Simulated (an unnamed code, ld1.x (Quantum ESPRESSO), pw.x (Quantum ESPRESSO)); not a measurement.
# Mg (Z = 12): does the RRKJ potential hold in the solid?

```
Element                 : Mg
Generator               : ld1.x (Quantum ESPRESSO) 7.5
Type                    : norm-conserving RRKJ (Kleinman–Bylander form)
Functional              : PBE
Relativity              : scalar-relativistic
Frozen core             : [Ne]
Valence charge          : 2
Reference configuration : 3s2 3p0
Partial waves           : 3s (bound): rc 2.35 bohr; 3p (bound, empty): rc 2.85 bohr; 3d channel at 0.35 Ry: rc 2.20 bohr
Local potential         : all-electron potential smoothed inside 2.60 bohr (lloc = -2)
Core correction         : none
rho0                    : 0.01
```

Crystal test: sc Mg in pw.x 7.5, no spin, 11³ k-points, Fermi–Dirac smearing 0.01 Ry, cutoffs 35/140 Ry. The reference is all-electron LAPW (unnamed code) with the same functional, mesh and smearing; V0 and B0 come from Birch–Murnaghan fits to the pressures at five volumes. Errors are pseudo minus all-electron; Δ is the rms difference of the E(V) curves that follow from these fits, minima aligned, over ±6 % about the mean V0. Mesh and smearing are coarse, so the numbers serve the comparison and aren't converged zero-temperature values; the lattice is a test structure that the element need not adopt.

```tsv
V (Å³/atom)	P all-electron (GPa)	P pseudo (GPa)
26.402	1.08	1.41
27.097	0.42	0.73
27.792	-0.17	0.13
28.487	-0.69	-0.40
29.182	-1.14	-0.86
```

All-electron: a0 = 3.021 Å (V0 = 27.58 Å³/atom), B0 = 22.7 GPa.

Pseudopotential: mean pressure error (GPa): +0.30; a0 (Å): 3.035; a0 error (%): +0.45; B0 error (%): -3.1; Δ (meV/atom): 1.8.

**Question.** At the middle volume, how do free energy and pressure move when the wave cutoff is lowered (ecutrho kept at four times it)?

**Answer.**

| cutoff (Ry) | shift of F (meV/atom) | shift of P (GPa) |
| --- | --- | --- |
| 16 | +72.3 | -0.71 |
| 21 | +23.5 | -0.51 |
| 28 | +1.8 | -0.09 |

Input at the middle volume:

```
&control
  calculation='scf', prefix='x', pseudo_dir='./', outdir='./tmp', tstress=.true., disk_io='none'
/
&system
  ibrav=0, nat=1, ntyp=1, ecutwfc=35, ecutrho=140, nbnd=8,
  occupations='smearing', smearing='fd', degauss=0.01
/
&electrons
  conv_thr=1e-09, mixing_beta=0.4, electron_maxstep=70
/
ATOMIC_SPECIES
Mg 1.0 Mg.UPF
CELL_PARAMETERS angstrom
  3.02905110 0.00000000 0.00000000
  0.00000000 3.02905110 0.00000000
  0.00000000 0.00000000 3.02905110
ATOMIC_POSITIONS crystal
Mg 0.0000 0.0000 0.0000
K_POINTS automatic
11 11 11 0 0 0
```

```bash
pw.x < Mg.scf.in > Mg.scf.out
```

Lines of the output:

```
Message from routine setup:
     using ibrav=0 with symmetry is DISCOURAGED, use correct ibrav instead
     lattice parameter (alat)  =       5.7241  a.u.
     unit-cell volume          =     187.5497 (a.u.)^3
     number of electrons       =         2.00
     number of Kohn-Sham states=            8
     kinetic-energy cutoff     =      35.0000  Ry
     charge density cutoff     =     140.0000  Ry
     scf convergence threshold =      1.0E-09
     Exchange-correlation= PBE
     number of k points=    56  Fermi-Dirac smearing, width (Ry)=  0.0100
     iteration #  1     ecut=    35.00 Ry     beta= 0.40
     total energy              =      -1.73690612 Ry
     estimated scf accuracy    <       0.00338941 Ry
     iteration #  2     ecut=    35.00 Ry     beta= 0.40
     total energy              =      -1.73698658 Ry
     estimated scf accuracy    <       0.00117085 Ry
     iteration #  3     ecut=    35.00 Ry     beta= 0.40
     total energy              =      -1.73701140 Ry
     estimated scf accuracy    <       0.00000156 Ry
     iteration #  4     ecut=    35.00 Ry     beta= 0.40
     total energy              =      -1.73701313 Ry
     estimated scf accuracy    <       0.00000027 Ry
     iteration #  5     ecut=    35.00 Ry     beta= 0.40
     total energy              =      -1.73701319 Ry
     estimated scf accuracy    <          1.3E-09 Ry
     iteration #  6     ecut=    35.00 Ry     beta= 0.40
     total energy              =      -1.73701320 Ry
     estimated scf accuracy    <          5.0E-09 Ry
     iteration #  7     ecut=    35.00 Ry     beta= 0.40
     the Fermi energy is     2.4807 ev
!    total energy              =      -1.73701320 Ry
     estimated scf accuracy    <          3.2E-12 Ry
     smearing contrib. (-TS)   =      -0.00190829 Ry
     The total energy is F=E-TS. E is the sum of the following terms:
     one-electron contribution =       1.05369877 Ry
     hartree contribution      =       0.00523305 Ry
     xc contribution           =      -0.81132577 Ry
     ewald contribution        =      -1.98271096 Ry
     convergence has been achieved in   7 iterations
          total   stress  (Ry/bohr**3)                   (kbar)     P=        1.33
     Message from routine punch:
     Nothing written, as per user request (disk_io='none')
```

The run at the middle volume (56 k-points, 7 iterations) took about 3.4 s on one core of a shared host (Neoverse-V1, 32 threads, 247 GiB, load 25).
